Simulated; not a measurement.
**Relaxing arsenic (simple cubic)**

Level of theory: DFT, revPBE, plane waves (420 eV) with PAW, scalar-relativistic. The PAW files were generated under PBE, with cores re-solved for the functional.

k-point mesh 12×12×12, Fermi-Dirac smearing 0.1 eV, no spin polarisation. Cell and atoms relax.

Starting structure:

```yaml
crystal:
  lattice:
    - [2.703744177, 0.0, 0.0]
    - [0.0, 2.703744177, 0.0]
    - [0.0, 0.0, 2.703744177]
  atoms:
    - { symbol: As, position: [0.0, 0.0, 0.0] }
hamiltonian:
  xc: revpbe
  pseudopotentials:
    kind: paw
    paw:
      As: "pseudopotentials/As.paw"
basis:
  ecutwfc: 420
  fft_grid_basis: typed
kpoints:
  mp_grid: { grid: [12, 12, 12], shift: [0, 0, 0] }
magnetization:
  spin_polarized: false
scf:
  occupations: { method: fermi_dirac, width: 0.1 }
relax:
  max_steps: 60
  f_tol: 0.01
  cell: {}
```

Q: What cell does the relaxation end in?

A: Pm-3m with a = 2.748 Å; 20.75 Å³ per atom against 19.76 at the start (5.0 %).

Q: How much energy does the relaxation gain?

A: 11.4 meV per atom.

The revPBE relaxation behind this needed 1.6 s (wall time) on 2 threads (processor not recorded). The program was a development build.
